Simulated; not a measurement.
# Relaxation path: fluorite Sn2Pt (110), 2 layers

DFT, PBEsol, PAW with the program's default frozen-core files, scalar-relativistic; a Γ-centred 7×5×1 k mesh, Fermi–Dirac smearing of 0.1 eV, no spin polarisation. The run relaxes the atoms in the fixed cell.

Command: `dft run input.yaml --threads 2 --pin off --max-ram 4096MiB --backend cpu --events-out ev --progress --plain --runs-dir out` It took 69 s on 2 threads of Arm Neoverse V2, on a shared host, peak memory 0.84 GiB.

```yaml
crystal:
  lattice:
    - [4.5650525741, 0.0, 0.0]
    - [0.0, 6.4559592632, 0.0]
    - [0.0, 0.0, 18.2825]
  atoms:
    - { symbol: Pt, position: [0.0, 0.125, 0.4375761989] }
    - { symbol: Sn, position: [0.5, 0.875, 0.4375761989] }
    - { symbol: Sn, position: [0.5, 0.375, 0.4375761989] }
    - { symbol: Pt, position: [0.5, 0.625, 0.5624238011] }
    - { symbol: Sn, position: [0.0, 0.375, 0.5624238011] }
    - { symbol: Sn, position: [0.0, 0.875, 0.5624238011] }
kpoints:
  mp_grid: { grid: [7, 5, 1] }
scf:
  occupations: { method: fermi_dirac, width: 0.1 }
hamiltonian:
  xc: pbesol
  pseudopotentials: { kind: paw }
output:
  forces: true
  stress: true
  eigenvalues: true
  write_density: true
  write_potential: true
  elf: true
  volumetric_format: npy
relax:
  f_tol: 0.01
  max_steps: 40
efield:
  axis: 3
  amplitude: 0
  dipole_correction: true
```

Each step lists its free energy a cell above the last geometry, and Cartesian positions (Å) with forces (eV/Å).

The first step:

```
step 1  dF = 206.65 meV
  Pt 0.0000 0.8070 8.0000   0.0000 0.0000 0.9074
  Sn 2.2825 5.6490 8.0000   0.0000 -0.0865 -0.1633
  Sn 2.2825 2.4210 8.0000   0.0000 0.0865 -0.1633
  Pt 2.2825 4.0350 10.2825   0.0000 0.0000 -0.9074
  Sn 0.0000 2.4210 10.2825   0.0000 -0.0865 0.1633
  Sn 0.0000 5.6490 10.2825   0.0000 0.0865 0.1633
```

Spin–orbit coupling is left out, which matters for the heavy atoms. The PAW files were made under PBE.

Problem. Where does the relaxation end, and by which steps?

Solution. After 4 geometries, with a shortest distance of 2.698 Å. The further steps:
```
step 2  dF = 14.32 meV
  Pt 0.0000 0.8070 8.1987   0.0000 0.0000 -0.0182
  Sn 2.2825 5.6509 7.9209   0.0000 0.1885 0.0678
  Sn 2.2825 2.4190 7.9209   0.0000 -0.1885 0.0678
  Pt 2.2825 4.0350 10.0838   0.0000 0.0000 0.0182
  Sn 0.0000 2.4229 10.3616   0.0000 0.1885 -0.0678
  Sn 0.0000 5.6470 10.3616   0.0000 -0.1885 -0.0678
step 3  dF = 0.24 meV
  Pt 0.0000 0.8070 8.2112   0.0000 0.0000 -0.0059
  Sn 2.2825 5.6833 7.9386   0.0000 0.0097 -0.0256
  Sn 2.2825 2.3866 7.9386   0.0000 -0.0097 -0.0256
  Pt 2.2825 4.0350 10.0713   0.0000 0.0000 0.0058
  Sn 0.0000 2.4553 10.3439   0.0000 0.0097 0.0256
  Sn 0.0000 5.6146 10.3439   0.0000 -0.0097 0.0256
step 4  dF = 0.00 meV
  Pt 0.0000 0.8070 8.2136   0.0000 0.0000 0.0023
  Sn 2.2825 5.6848 7.9343   0.0000 -0.0014 0.0003
  Sn 2.2825 2.3852 7.9343   0.0000 0.0014 0.0003
  Pt 2.2825 4.0350 10.0689   0.0000 0.0000 -0.0023
  Sn 0.0000 2.4568 10.3482   0.0000 -0.0014 -0.0003
  Sn 0.0000 5.6131 10.3482   0.0000 0.0014 -0.0003
```
